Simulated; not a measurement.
zincblende-structured RuSe

Method: PBE, scalar-relativistic; no spin polarisation; PAW, 420 eV, 10×10×10 k-mesh, Gaussian smearing of 0.05 eV; PAW files: the program's generated set soft_2.

```
CELL_PARAMETERS angstrom
0.00000 2.75202 2.75202
2.75202 0.00000 2.75202
2.75202 2.75202 0.00000
ATOMIC_POSITIONS crystal
Ru 0.00000 0.00000 0.00000
Se 0.25000 0.25000 0.25000
```

The cell came from substitution into a structure type; whether the compound takes it is for experiment to say.

The geometry was relaxed with PBE and stays fixed; the gap of the first row includes a band path, the others are on their meshes. A negative pressure means that the level wants a smaller cell.

```csv
level,k-mesh,gap (eV),P (GPa),rough cost (core-min)
PBE,10×10×10,metal,0.0,–
```

Q: And under LDA (10×10×10): gap, pressure?

A: Gap zero (metallic), pressure -7.6 GPa; cost of the order of 5 core-seconds.

Q: Give the gap and the pressure for PBEsol (10×10×10).

A: Gap zero (metallic), pressure -5.0 GPa; cost of the order of 5 core-seconds.

Q: And under HSE06 (6×6×6): gap, pressure?

A: Gap zero (metallic), pressure -4.6 GPa; cost about 50 core-seconds.

Q: What do the gap and the pressure become under r²SCAN (10×10×10, 500 eV)?

A: Gap zero (metallic), pressure -2.6 GPa; cost of the order of 12 core-seconds.

Q: Give the gap and the pressure for PBE with spin–orbit coupling (10×10×10).

A: Gap zero (metallic), pressure 0.2 GPa; cost roughly 30 core-seconds.

**Why the levels differ.**

To first order a pressure P at this geometry moves the equilibrium volume by ΔV/V ≈ P/B0, with B0 = 118 GPa from PBE's equation of state: r²SCAN −2.61/118.1 = −2.2 %, about 20.4 Å³/atom; PBEsol −4.96/118.1 = −4.2 %, about 20.0 Å³/atom; LDA −7.61/118.1 = −6.4 %, about 19.5 Å³/atom; HSE06 −4.62/118.1 = −3.9 %, about 20.0 Å³/atom (from 20.84). These are estimates, not relaxations, and those over 6 % overshoot where the cell shrinks, since it stiffens.

The pressures rise from LDA over PBEsol to PBE. The gradient terms favour an uneven density and so weaken the binding; PBEsol's are smaller than PBE's, and LDA has none.

The hybrid's mesh is coarser. The hybrid's pressure is less tightly converged. Pressures are a third of the stress tensor's trace; costs are rough, on shared cores (Arm Neoverse V1).
